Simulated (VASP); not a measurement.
# Cu: saddle point by the improved dimer method

Cu, defect, 15 atoms in the cell. PBE, improved dimer method; PAW potentials Cu (PBE set).

Path: a Cu atom hops into a neighbouring Cu vacancy; Atoms free in the vibrations (from 0): 3, 7, 10, 11, 14.

## Input

INCAR.step1:
```
PREC = Accurate
ENCUT = 300
EDIFF = 1E-7
ISMEAR = 1
SIGMA = 0.1
LREAL = F
LASPH = T
NELM = 100
ALGO = Normal
LWAVE = F
LCHARG = F
ISYM = 0
KPAR = 8
IBRION = 2
NSW = 100
ISIF = 2
EDIFFG = -0.005
POTIM = 0.5
```

INCAR.step2, as INCAR.step1 but for:
```
- EDIFF = 1E-7
- EDIFFG = -0.005
+ EDIFF = 1E-6
+ EDIFFG = -0.02
```

INCAR.step3, as INCAR.step2 but for:
```
- IBRION = 2
- NSW = 100
- ISIF = 2
- POTIM = 0.5
+ IBRION = 44
+ NSW = 600
```

INCAR.step4:
```
PREC = Accurate
ENCUT = 300
EDIFF = 1E-7
ISMEAR = 1
SIGMA = 0.1
LREAL = F
LASPH = T
NELM = 100
ALGO = Normal
LWAVE = F
LCHARG = F
ISYM = 0
KPAR = 8
IBRION = 5
NFREE = 2
POTIM = 0.015
NSW = 1
```

KPOINTS:
```
k-points
0
Gamma
  4 4 4
```

POSCAR.step1:
```
Cu
1.0
   -3.6150000000      3.6150000000      3.6150000000
    3.6150000000     -3.6150000000      3.6150000000
    3.6150000000      3.6150000000     -3.6150000000
Cu
15
Direct
    0.5000000000      0.5000000000      0.0000000000
    0.5000000000      0.0000000000      0.5000000000
    0.0000000000      0.5000000000      0.5000000000
    0.5000000000      0.2500000000      0.2500000000
    0.0000000000      0.7500000000      0.2500000000
    0.0000000000      0.2500000000      0.7500000000
    0.5000000000      0.7500000000      0.7500000000
    0.2500000000      0.5000000000      0.2500000000
    0.7500000000      0.0000000000      0.2500000000
    0.7500000000      0.5000000000      0.7500000000
    0.2500000000      0.0000000000      0.7500000000
    0.2500000000      0.2500000000      0.5000000000
    0.7500000000      0.7500000000      0.5000000000
    0.7500000000      0.2500000000      0.0000000000
    0.2500000000      0.7500000000      0.0000000000
```

POSCAR.step2:
```
Cu
1.0
   -3.6150000000      3.6150000000      3.6150000000
    3.6150000000     -3.6150000000      3.6150000000
    3.6150000000      3.6150000000     -3.6150000000
Cu
15
Direct
    0.5000000000      0.5000000000      0.0000000000
    0.5000000000      0.0000000000      0.5000000000
    0.0000000000      0.5000000000      0.5000000000
    0.0000000000      0.0000000000      0.0000000000
    0.0000000000      0.7500000000      0.2500000000
    0.0000000000      0.2500000000      0.7500000000
    0.5000000000      0.7500000000      0.7500000000
    0.2500000000      0.5000000000      0.2500000000
    0.7500000000      0.0000000000      0.2500000000
    0.7500000000      0.5000000000      0.7500000000
    0.2500000000      0.0000000000      0.7500000000
    0.2500000000      0.2500000000      0.5000000000
    0.7500000000      0.7500000000      0.5000000000
    0.7500000000      0.2500000000      0.0000000000
    0.2500000000      0.7500000000      0.0000000000
```

POSCAR.step3:
```
Cu                                      
1.0
   -3.6150000000      3.6150000000      3.6150000000
    3.6150000000     -3.6150000000      3.6150000000
    3.6150000000      3.6150000000     -3.6150000000
Cu
15
Direct
    0.5115872411      0.5153593860      0.0075193712
    0.5156515985      0.0067760819      0.5057342438
    1.0094134579      0.4982429267      0.4999946516
    0.2661901059      0.1414872562      0.1430872848
    1.0101349134      0.7539427950      0.2546360350
    0.0155751687      0.2555211237      0.7578918321
    0.5194440836      0.7626815109      0.7620617253
    0.2662814905      0.5172361964      0.2662495500
    0.7747460497      0.0142579907      0.2574871444
    0.7699968633      0.5134267708      0.7570677122
    0.2678056839      0.0056949235      0.7485545249
    0.2682780073      0.2639244749      0.5162161571
    0.7680687282      0.7480093215      0.5064017035
    0.7706006054      0.2538199735      0.0055599281
    0.2632658544      0.7506554775      1.0014977134

   -0.0000003467      0.0559967290      0.0433221339
    0.0000004606      0.0433215073      0.0559956081
   -0.0000008176      0.0433218742      0.0433227883
    0.0000017561     -0.6825317251     -0.6825324709
    0.0000008093      0.0560182974      0.0433004601
   -0.0000007189      0.0433002445      0.0560178857
   -0.0000009637      0.0433003353      0.0433009544
    0.0000218061      0.0559964848      0.0560169649
    0.0126954510      0.0433229010      0.0433005381
   -0.0126945354      0.0433220376      0.0433000369
   -0.0000226066      0.0559945028      0.0560187646
    0.0000201160      0.0560176392      0.0559957587
   -0.0126947721      0.0433006445      0.0433233296
    0.0126961306      0.0433002745      0.0433227012
   -0.0000217684      0.0560182532      0.0559945463
```

POSCAR.step4:
```
Cu
1.0
   -3.6150000000      3.6150000000      3.6150000000
    3.6150000000     -3.6150000000      3.6150000000
    3.6150000000      3.6150000000     -3.6150000000
Cu
15
Selective dynamics
Direct
    0.5174786590      0.4929092444      0.0242608944  F F F
    0.5177565757      0.0252333910      0.4922252122  F F F
    0.9909235047      0.4954814402      0.4950299721  F F F
    0.2661112689      0.1330897861      0.1322497743  T T T
    0.0153166412      0.7739494714      0.2409781123  F F F
    0.0153037247      0.2417888043      0.7732586933  F F F
    0.5418815962      0.7710689530      0.7702512782  F F F
    0.2663466327      0.5372222291      0.2804012074  T T T
    0.7665752878      0.0095824986      0.2564086198  F F F
    0.7667159273      0.5099947215      0.7568124522  F F F
    0.2664415089      0.9857337628      0.7286582869  T T T
    0.2664612849      0.2810708519      0.5364354878  T T T
    0.7665747404      0.7570550102      0.5088581552  F F F
    0.7664969966      0.2570610411      0.0089788716  F F F
    0.2666555027      0.7297950035      0.9851525596  T T T
```

POSCAR.step5:
```
Cu
1.0
   -3.6150000000      3.6150000000      3.6150000000
    3.6150000000     -3.6150000000      3.6150000000
    3.6150000000      3.6150000000     -3.6150000000
Cu
15
Selective dynamics
Direct
    0.4999999391      0.4999999886      0.0000000551  F F F
    0.5000000763      0.0000000214      0.4999999509  F F F
    0.9999999364      0.4999999219      0.4999999824  F F F
    0.4957322689      0.2478658811      0.2478657266  T T T
    0.9999998520      0.7521338912      0.2478657618  F F F
    0.0000001293      0.2478660961      0.7521342368  F F F
    0.5042677795      0.7521341595      0.7521342846  F F F
    0.2478656524      0.4957320929      0.2478655597  T T T
    0.7521340937      0.0000000365      0.2478659529  F F F
    0.7521343964      0.5042678347      0.7521343074  F F F
    0.2478658509      0.0000000523      0.7521341823  T T T
    0.2478656529      0.2478658381      0.4957322027  T T T
    0.7521342900      0.7521341799      0.5042677348  F F F
    0.7521343006      0.2478661094      0.0000001804  F F F
    0.2478657818      0.7521338963      0.9999998815  T T T
```

Commands (each step's output is kept before the next begins):
```
cat potpaw_PBE.64/Cu/POTCAR > POTCAR
cp INCAR.step1 INCAR
cp POSCAR.step1 POSCAR
mpirun -np 8 vasp_std > vasp.out
cp INCAR.step2 INCAR
cp POSCAR.step2 POSCAR
mpirun -np 8 vasp_std > vasp.out
# the block under the positions in POSCAR is the starting axis: the straight line between the two relaxed ends
cp INCAR.step3 INCAR
cp POSCAR.step3 POSCAR
mpirun -np 8 vasp_std > vasp.out
# POSCAR: the saddle point
cp INCAR.step4 INCAR
cp POSCAR.step4 POSCAR
mpirun -np 8 vasp_std > vasp.out
# POSCAR: the relaxed minimum
cp POSCAR.step5 POSCAR
mpirun -np 8 vasp_std > vasp.out
```

## Result

- Barrier (eV): 0.669
- Barrier with zero-point energies (eV): 0.668
- Imaginary frequency (cm⁻¹): 76
- Imaginary modes at the saddle: 1
- Attempt frequency (THz): 2.4
- Force evaluations of the dimer: 37
- Largest force left (eV/Å): 0.0137

Vibrations (cm⁻¹; a negative value is imaginary):

| Mode | Minimum | Saddle |
|---|---|---|
| 1 | 213 | 269 |
| 2 | 204 | 228 |
| 3 | 196 | 216 |
| 4 | 186 | 195 |
| 5 | 177 | 185 |
| 6 | 174 | 177 |
| 7 | 170 | 166 |
| 8 | 157 | 164 |
| 9 | 154 | 158 |
| 10 | 154 | 158 |
| 11 | 153 | 157 |
| 12 | 144 | 132 |
| 13 | 126 | 110 |
| 14 | 126 | 100 |
| 15 | 99 | -76 |

Harmonic rate, classical:

| Temperature (K) | Jumps per second |
|---|---|
| 300 | 14 |
| 600 | 5.8e+06 |
| 900 | 4.4e+08 |

The cell is Cu (16 atoms) with one Cu atom missing.

Limits: the cell holds 15 atoms, so the vacancy or interstitial meets its own images and the barrier isn't that of a lone defect; the attempt frequency counts five atoms alone, the hopping one and four around it, while all others are held.

VASP 6.6.1 took 2965 s on 8 cores (AMD EPYC 7R13 (Zen 3)), a shared host.
